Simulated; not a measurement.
# Cu2F (P1): convergence with scf convergence dr2 threshold

Aim: find how far scf convergence dr2 threshold must go before the results for Cu2F settle, at PBE. This setting moves, with any that are tied to it; all else stays.

Everything below comes from runs of the program. Logs are shortened: lines on timing, memory, paths and dates and some standing lists are left out, and cuts for length are marked.

## (1) The cell of the first run

The typed cell holds 3 atoms: a = 4.308 Å, b = 4.308 Å, c = 4.308 Å, α = 146.47°, β = 131.47°, γ = 60.28°.

The cell was built by a generator and needn't be a form met in nature.

The cell isn't the ideal one: atoms moved at random, drawn with an rms of 0.05 Å.

## (2) With scf convergence dr2 threshold 0.01

The input, input.yaml:

```yaml
crystal:
  lattice:
    - [-1.24269723, 1.7704366, 3.72537847]
    - [1.24269723, -1.7704366, 3.72537847]
    - [1.24269723, 1.7704366, -3.72537847]
  atoms:
    - { symbol: Cu, position: [0.351621, 0.349601, -0.002704] }
    - { symbol: Cu, position: [0.654192, 0.631545, -0.00367] }
    - { symbol: F, position: [0.000503, 0.019145, 0.017714] }
hamiltonian:
  xc: pbe
  pseudopotentials: { kind: paw }
kpoints:
  mp_grid: { grid: [6, 8, 9] }
scf:
  occupations: { method: cold, width: 0.05 }
  convergence: { dr2_threshold: 0.01 }
output:
  forces: true
  stress: true
  eigenvalues: true
```

Potentials or basis: built-in PAW.

Started as:

```
> dft run input.yaml --threads 2 --pin off --max-ram 5632MiB --backend cpu --events-out ev --progress --plain --runs-dir out
```

It took 7.7 s on 2 threads of Arm Neoverse V1, shared host; peak memory 0.45 GiB.

Results:

- Free energy: -14056.3612 eV
- Pressure: 11.7 GPa
- Largest force: 2.356 eV/Å
- Band gap on the k mesh: none (metal or under the smearing width)

## (3) With scf convergence dr2 threshold 0.001

input.yaml, as its differences from that of step 2:

```diff
@@ -16,3 +16,3 @@
   occupations: { method: cold, width: 0.05 }
-  convergence: { dr2_threshold: 0.01 }
+  convergence: { dr2_threshold: 0.001 }
 output:
```

Potentials or basis: built-in PAW.

Started as:

```
> dft run input.yaml --threads 2 --pin off --max-ram 5632MiB --backend cpu --events-out ev --progress --plain --runs-dir out
```

It took 7.8 s on 2 threads of Arm Neoverse V1, shared host; peak memory 0.45 GiB.

Results:

```
Free energy            : -14056.3645 eV
Pressure               : 11.5 GPa
Largest force          : 2.372 eV/Å
Band gap on the k mesh : none (metal or under the smearing width)
```

## (4) With scf convergence dr2 threshold 0.0001

input.yaml, as its differences from that of step 3:

```diff
@@ -16,3 +16,3 @@
   occupations: { method: cold, width: 0.05 }
-  convergence: { dr2_threshold: 0.001 }
+  convergence: { dr2_threshold: 0.0001 }
 output:
```

Started as:

```
> dft run input.yaml --threads 2 --pin off --max-ram 5632MiB --backend cpu --events-out ev --progress --plain --runs-dir out
```

It took 8.6 s on 2 threads of Arm Neoverse V1, shared host; peak memory 0.45 GiB.

Results:

* Free energy: -14056.3647 eV
* Pressure: 11.6 GPa
* Largest force: 2.373 eV/Å
* Band gap on the k mesh: none (metal or under the smearing width)

## (5) With scf convergence dr2 threshold 1e-05

input.yaml, as its differences from that of step 4:

```diff
@@ -16,3 +16,3 @@
   occupations: { method: cold, width: 0.05 }
-  convergence: { dr2_threshold: 0.0001 }
+  convergence: { dr2_threshold: 1.0e-05 }
 output:
```

Started as:

```
> dft run input.yaml --threads 2 --pin off --max-ram 5632MiB --backend cpu --events-out ev --progress --plain --runs-dir out
```

Run time: 9.7 s. Hardware: 2 threads of Arm Neoverse V1, shared host; peak memory 0.45 GiB.

Results:

```
Free energy            : -14056.3647 eV
Pressure               : 11.6 GPa
Largest force          : 2.372 eV/Å
Band gap on the k mesh : none (metal or under the smearing width)
```

## (6) With scf convergence dr2 threshold 1e-06

input.yaml, as its differences from that of step 5:

```diff
@@ -16,3 +16,3 @@
   occupations: { method: cold, width: 0.05 }
-  convergence: { dr2_threshold: 1.0e-05 }
+  convergence: { dr2_threshold: 1.0e-06 }
 output:
```

Potentials or basis: built-in PAW.

Started as:

```
> dft run input.yaml --threads 2 --pin off --max-ram 5632MiB --backend cpu --events-out ev --progress --plain --runs-dir out
```

It took 9.5 s on 2 threads of Arm Neoverse V1, shared host; peak memory 0.45 GiB.

Results (log left out):

```yaml
Free_energy: -14056.3647 eV
Pressure: 11.6 GPa
Largest_force: 2.371 eV/Å
Band_gap_on_the_k_mesh: none (metal or under the smearing width)
```

## (7) With scf convergence dr2 threshold 1e-07

input.yaml, as its differences from that of step 6:

```diff
@@ -16,3 +16,3 @@
   occupations: { method: cold, width: 0.05 }
-  convergence: { dr2_threshold: 1.0e-06 }
+  convergence: { dr2_threshold: 1.0e-07 }
 output:
```

Started as:

```
> dft run input.yaml --threads 2 --pin off --max-ram 5632MiB --backend cpu --events-out ev --progress --plain --runs-dir out
```

Run time: 9.4 s. Hardware: 2 threads of Arm Neoverse V1, shared host; peak memory 0.45 GiB.

Results (log left out):

```
Free energy            : -14056.3647 eV
Pressure               : 11.6 GPa
Largest force          : 2.371 eV/Å
Band gap on the k mesh : none (metal or under the smearing width)
```

## (8) With scf convergence dr2 threshold 1e-09

input.yaml, as its differences from that of step 7:

```diff
@@ -16,3 +16,3 @@
   occupations: { method: cold, width: 0.05 }
-  convergence: { dr2_threshold: 1.0e-07 }
+  convergence: { dr2_threshold: 1.0e-09 }
 output:
```

Started as:

```
> dft run input.yaml --threads 2 --pin off --max-ram 5632MiB --backend cpu --events-out ev --progress --plain --runs-dir out
```

Wall time 11 s (2 threads of Arm Neoverse V1, shared host); peak memory 0.44 GiB.

It converged, with:

| Quantity | Value |
| --- | --- |
| Free energy | -14056.3647 eV |
| Pressure | 11.6 GPa |
| Largest force | 2.371 eV/Å |
| Band gap on the k mesh | none (metal or under the smearing width) |

## (9) With scf convergence dr2 threshold 1e-11

input.yaml, as its differences from that of step 8:

```diff
@@ -16,3 +16,3 @@
   occupations: { method: cold, width: 0.05 }
-  convergence: { dr2_threshold: 1.0e-09 }
+  convergence: { dr2_threshold: 1.0e-11 }
 output:
```

Potentials or basis: built-in PAW.

Started as:

```
> dft run input.yaml --threads 2 --pin off --max-ram 5632MiB --backend cpu --events-out ev --progress --plain --runs-dir out
```

The log of the run:

```text
Warning: RAYON_NUM_THREADS=2 ignored (pool sized by the plan → 2); use --threads N
basis.fft_grid_basis auto: the FFT boxes are laid along the combinations [[1, 0, 1], [0, 1, 1], [0, 0, 1]] of the cell's own vectors, 3.541, 2.485 and 4.308 Å long. The dense box has 24×18×30 points. Along the cell's own vectors, as sized, it would have 30×30×30, 2.08 times as many. basis.fft_grid_basis: typed keeps the cell's own vectors: state it where this run's energies or levels are differenced outside the engine with another run's, or held beside a run that keeps those vectors.
Engine: dft, aarch64-unknown-linux-gnu
Pseudopotentials: kind: paw
Pseudopotential: Cu, paw, valence charge 19, recommended cutoff 420 eV (normal), Cu.paw
Pseudopotential: F, paw, valence charge 7, recommended cutoff 420 eV (normal), F.paw
Functional definition: PBE
  parameter kappa = 0.804
  parameter beta = 0.06672455060314922
  exchange = pbe_x(kappa = kappa, mu = beta*pi^2/3)
  correlation = pbe_c(beta = beta)
Crystal: 3 atoms, lattice volume = 32.785 Å³
Basis set: ecut = 420 eV, 621 PW (Γ), FFT grids on a1+a3, a2+a3, a3, exchange–correlation on 48×36×60 points (8 copies of the dense FFT grid, shifted against one another)
Bands: 27, of which v1, the nominal top of the filled ones, is band 23 counted from 1 (22 counted from 0)
Symmetry: 1 space group operations
Space group: P1 (ITA 1), of the structure as read, at distance tolerance 3.2e-5 Å
k-points: 218 of 432 (time reversal used)
Non-local potential: Cu, projectors of the file, l = 0: 3, l = 1: 2, l = 2: 3, l = 3: 1
Non-local potential: F, projectors of the file, l = 0: 2, l = 1: 2, l = 2: 1
PAW form: soft (Blöchl's): semilocal exchange-correlation on the pseudo side does not see the compensation charge
PAW one-centre angular grid: Cu, 590 points (default); XC on 64 Gauss nodes
PAW one-centre angular grid: F, 110 points (default); XC on 64 Gauss nodes
Initial density: superposition of atomic densities (neutral atoms: chi_scale 0, normalization atom), corrected by the library's trained network
Initial wavefunctions: pseudopotential atomic-orbital guess
Functional: x = pbe(κ = 0.804, μ = 0.2195149727645171), c = pbe(β = 0.06672455060314922)
[... 21 lines left out ...]
Entropy (-TS):   0.000093 eV (0.031 meV/atom)
Fermi energy:    13.444971 eV
Step filling:    the computed levels leave a gap of 0.0245 eV = 0.5 smearing widths at the electron count; against every level under it full and every level over it empty, smearing changes F+E_penalty+E_count by +0.074 meV and its σ→0 estimate by +0.043 meV
--- Per-component energies (eV) ---
  E_band       = -810.712814
  E_kinetic    = 807.604650
  E_local      = -9207.175178  (includes V_loc(G=0)·N_el)
  E_nonlocal   = 870.962598
  E_hartree    = 4022.465650
  E_xc         = -256.159385
  E_vxc        = -329.762296  (∫ρ·V_xc dr)
  E_paw        = -3541.003058  (= ΣΔE_a)
  E_vpaw       = -997.276298  (= ΣTr[D̂ρ^β])
  E_aug_tail   = 0.002517  (compensation charges beyond the density's cutoff)
  E_ewald      = -6753.062591
  E_smearing   = 0.000093  (= −TS)
  E_closure    = 0.000000  (closes the sum)
  Σ components = -14056.364705   (vs F -14056.364705, Δ=0.00e0)
--- Forces (eV/Å), atoms counted from 1 ---
  atom   1  Cu    -0.00096630     0.05100509    -2.34182407
  atom   2  Cu    -0.02902000    -0.07272862     2.36958197
  atom   3  F      0.02998620     0.02172349    -0.02775784
  max |Σ_I F_I| component: 9.38e-8 eV/Å
--- Stress (GPa, compression-positive) ---
       10.423269      -0.149755      -0.725897
       -0.149755      -0.641195       0.524119
       -0.725897       0.524119      24.973739
  P = ⅓ Tr σ = 11.5853 GPa (115.853 kbar)
--- Band table (eV; the first three rows and the last of 218) ---
  k-point 0: bands = ["-98.7061", "-98.6800", "-56.2715", "-56.0897", "-56.0467", "-56.0421", "-56.0176", "-56.0054", "-10.5890", "7.0508", "7.0875", "7.4405", "9.7257", "9.9026", "10.0977", "10.7834", "10.8929", "11.4757", "11.5916", "11.8022", "11.8504", "11.9777", "12.0504", "16.8751", "20.0277", "21.5560", "25.6189"]
  k-point 1: bands = ["-98.7051", "-98.6796", "-56.2695", "-56.0908", "-56.0567", "-56.0502", "-56.0150", "-56.0061", "-10.5097", "6.5854", "7.2211", "8.1700", "9.4684", "10.0458", "10.1630", "10.8668", "10.8801", "11.3550", "11.5637", "11.6911", "11.7719", "11.9382", "12.0338", "17.5131", "19.1475", "22.5768", "25.9930"]
  k-point 2: bands = ["-98.7022", "-98.6783", "-56.2645", "-56.0933", "-56.0823", "-56.0709", "-56.0091", "-56.0072", "-10.3088", "6.4537", "7.5423", "7.9285", "9.9331", "10.1689", "10.4013", "10.5814", "10.8539", "11.2118", "11.5042", "11.6838", "11.9208", "12.0607", "12.2699", "18.2402", "18.6841", "23.4693", "25.4196"]
  k-point 217: bands = ["-98.7009", "-98.6850", "-56.2513", "-56.1103", "-56.0596", "-56.0340", "-56.0325", "-55.9896", "-10.5294", "5.6359", "7.1128", "9.3278", "9.5736", "9.7542", "10.4321", "10.4903", "11.0597", "11.5602", "11.8485", "11.9275", "12.1060", "12.1858", "12.6626", "12.8734", "19.9351", "24.2405", "27.5265"]
```

It took 13 s on 2 threads of Arm Neoverse V1, shared host; peak memory 0.45 GiB.

Results:

```
Free energy            : -14056.3647 eV
Pressure               : 11.6 GPa
Largest force          : 2.371 eV/Å
Band gap on the k mesh : none (metal or under the smearing width)
```

## (10) The series at a glance

```csv
scf convergence dr2 threshold,"energy less the tightest run, at zero smearing (meV/atom)",pressure (GPa),largest force (eV/Å),SCF cycles,CPU time (s),peak memory (GiB)
0.01,1.17,11.73,2.356,2,15,0.45
0.001,0.06,11.55,2.372,3,15,0.45
0.0001,0.00,11.58,2.373,5,17,0.45
1e-05,0.00,11.59,2.372,6,19,0.45
1e-06,0.00,11.59,2.371,7,19,0.45
1e-07,0.00,11.59,2.371,8,19,0.45
1e-09,0.00,11.59,2.371,10,22,0.44
1e-11,0.00,11.59,2.371,12,25,0.45
```

Against the tightest run, the energy stays within 1 meV/atom from 0.001 on; the pressure stays within 0.1 GPa from 0.001 on; the largest force stays within 0.005 eV/Å from 0.001 on. The tightest run that finished is the yardstick and may itself not be fully converged.

Caveats: an odd number of electrons without spin polarisation forces a metal; a magnetic or distorted state may lie lower; the run has no spin polarisation; semilocal functionals often make such compounds metallic where correlation or magnetic order opens a gap, which also shifts bond lengths.
